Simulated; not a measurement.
The calculation used an electronic-structure code, DFT PBE, scalar-relativistic, plane waves, PAW. All cells share a 420 eV cutoff and Γ-centred k meshes spaced about 0.3 Å⁻¹ or finer (0.25 for metals, 2π included). Collinear spin where magnetic atoms keep a moment.

Temperature and zero-point effects are left out.

Two relaxed structures of MnAl₂B₃:

1. (ferromagnetic moments up to 1.4 μB)

```cif
data_structure
_symmetry_space_group_name_H-M 'Cmcm'
_symmetry_Int_Tables_number 63
_cell_length_a 3.2196
_cell_length_b 7.7468
_cell_length_c 8.9192
_cell_angle_alpha 90.000
_cell_angle_beta 90.000
_cell_angle_gamma 90.000
_cell_volume 222.46
loop_
_atom_site_label
_atom_site_type_symbol
_atom_site_symmetry_multiplicity
_atom_site_Wyckoff_symbol
_atom_site_fract_x
_atom_site_fract_y
_atom_site_fract_z
_atom_site_occupancy
Mn1 Mn 4 c 0.50000 0.36800 0.75000 1
Al1 Al 8 f 0.50000 0.34522 0.40900 1
B1 B 8 f 0.00000 0.44264 0.91513 1
B2 B 4 c 0.00000 0.43432 0.25000 1
```

2. (ferromagnetic moments up to 0.9 μB)

```cif
data_structure
_symmetry_space_group_name_H-M 'Cmcm'
_symmetry_Int_Tables_number 63
_cell_length_a 9.7483
_cell_length_b 7.6770
_cell_length_c 2.9734
_cell_angle_alpha 90.000
_cell_angle_beta 90.000
_cell_angle_gamma 90.000
_cell_volume 222.52
loop_
_atom_site_label
_atom_site_type_symbol
_atom_site_symmetry_multiplicity
_atom_site_Wyckoff_symbol
_atom_site_fract_x
_atom_site_fract_y
_atom_site_fract_z
_atom_site_occupancy
Mn1 Mn 4 c 0.50000 0.35628 0.25000 1
Al1 Al 8 g 0.66147 0.15234 0.75000 1
B1 B 8 g 0.83997 0.05918 0.25000 1
B2 B 4 c 0.50000 0.06251 0.25000 1
```

Question: Which placement of the atoms is lower in energy, and by how much?

Answer: Cell 1 is lower, by 30 meV/atom. The two share one framework of sites and differ in which element sits where. Cell 1 has space group Cmcm (No. 63), 9.3 Å³/atom and no gap on its mesh; cell 2 has space group Cmcm (No. 63), 9.3 Å³/atom and no gap. Counting B atoms around Al and Mn (those within 1.25 times the shortest such distance or 1.15 times the sum of covalent radii, 1.27 where that leaves under three), cell 1 and cell 2 both have Mn 7, Al 7. Cell 1 and cell 2 both hold B–B chains. In cell 1, Mn is surrounded by 7 B at 2.22–2.34 Å and 6 Al at 2.64–2.71 Å; Al is surrounded by 7 B at 2.23–2.37 Å, 3 Mn at 2.64–2.71 Å and 3 Al at 2.72–2.84 Å; around B on a site of symmetry m lie 2 B at 1.75–1.76 Å, 5 Al at 2.23–2.37 Å and 2 Mn at 2.26 Å; 1 more site not described. In cell 2, around Mn lie 7 B at 2.20–2.26 Å, 2 Mn at 2.66 Å and 4 Al at 2.67 Å; around Al lie 7 B at 2.21–2.40 Å and 2 Mn at 2.67 Å; B on a site of symmetry m has 2 B at 1.74 Å, 3 Mn at 2.20–2.25 Å, 1 Al at 2.21 Å and 3 Al at 2.38–2.40 Å; 1 more site not described. Both come from trial cells of a structure search, whose lowest cell (P-3m1, 10.3 Å³/atom) lies 16 meV/atom below the lower of the two.

Another magnetic order may lie lower. Cells relaxed within their symmetry can be saddle points.

Time and hardware: 3 of the runs behind this (PBE cell relaxation; inputs of 12 atoms) took 2 to 3.6 min of wall time each, on one thread of Intel Xeon 6975P-C (Granite Rapids). Launch command: `dft run input.yaml --threads 1 --pin off --max-ram 2560MiB --backend cpu --events-out ev --progress --plain --runs-dir out`. The hosts were shared with other jobs. The program was a development build.
